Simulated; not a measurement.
**CdCu3Mo: competing structures**

Method: DFT PBE, scalar-relativistic, plane waves, PAW. Settings: cutoff 420 eV, Γ-centred meshes spaced at most about 0.3 Å⁻¹, and about 0.25 Å⁻¹ or finer for metals (2π included), Gaussian smearing. No spin polarisation.

Formation energies are uncorrected and refer to the elements' standard structures at the same level.

All energies are static (0 K, no zero-point motion). Larger cells and other orderings weren't all tried, so the list isn't exhaustive.

Invented guesses were relaxed alike, and ends that match in structure were merged. ΔE counts from the first row. Coordination counts all near atoms (those within 1.25 times the shortest distance at each site; a plus sign parts nearer from farther groups; a slash parts the counts of unlike sites).

```
#                                        reached from  type and space group  atoms  Å³/atom             coordination  ΔE (meV/atom)  gap on mesh (eV)
1  a relaxed cell, shaken at random and relaxed again        I4mm (No. 107)      5     14.4      Cd 12, Cu 12, Mo 12              0              0.00
2                                         random cell         P4mm (No. 99)      5     15.1  Cd 12, Cu 1+8/12, Mo 12            141              0.00
3                                         random cell         P4mm (No. 99)      5     17.6      Cd 5, Cu 8/10, Mo 9            468              0.00
```

The lowest: Space group I4mm (No. 107), tetragonal, a = 2.743 Å, c = 19.127 Å. Cd has 4 Cd at 2.74 Å and 8 Cu at 2.84 Å; around Cu on its first site lie 4 Cu at 2.53 Å, 4 Cu at 2.74 Å and 4 Cd at 2.84 Å; Cu on its second site has 4 Cu at 2.53 Å, 4 Mo at 2.70 Å and 4 Cu at 2.74 Å; Cu on its third site is surrounded by 4 Mo at 2.72 Å, 4 Cu at 2.74 Å and 4 Cd at 2.84 Å; Mo is surrounded by 8 Cu at 2.70–2.72 Å and 4 Mo at 2.74 Å. Its energy over the elements is +0.17 eV/atom. The separate elements lie lower, so it is unstable against them. An observed structure of this formula, if there is one, may be missing.

```yaml
crystal:
  lattice:
    - [-1.37156, 1.37156, 9.56360]
    - [1.37156, -1.37156, 9.56360]
    - [1.37156, 1.37156, -9.56360]
  atoms:
    - { symbol: Cd, position: [0.39688, 0.39688, 0.00000] }
    - { symbol: Cu, position: [0.78818, 0.78818, 0.00000] }
    - { symbol: Cu, position: [0.20308, 0.20308, 0.00000] }
    - { symbol: Cu, position: [0.00568, 0.00568, 0.00000] }
    - { symbol: Mo, position: [0.60511, 0.60511, 0.00000] }
```

The second: Space group P4mm (No. 99), tetragonal, a = 2.658 Å, c = 10.709 Å. Around Cd lie 4 Cd at 2.66 Å and 8 Cu at 2.87–2.88 Å; Cu on its first site is surrounded by 1 Cu at 2.40 Å, 4 Cu at 2.66 Å and 4 Cd at 2.87 Å; Cu on its second site has 1 Cu at 2.40 Å, 4 Cu at 2.66 Å and 4 Mo at 2.73 Å; Mo is surrounded by 4 Mo at 2.66 Å and 8 Cu at 2.73 Å; 1 more site not described. Counting all near atoms, the first has Cd 12, Cu 12, Mo 12 and the second has Cd 12, Cu 1+8/12, Mo 12. Cells relaxed within their symmetry can be saddle points. Some types were kept out of the candidates beforehand, so the set may lack a known form.
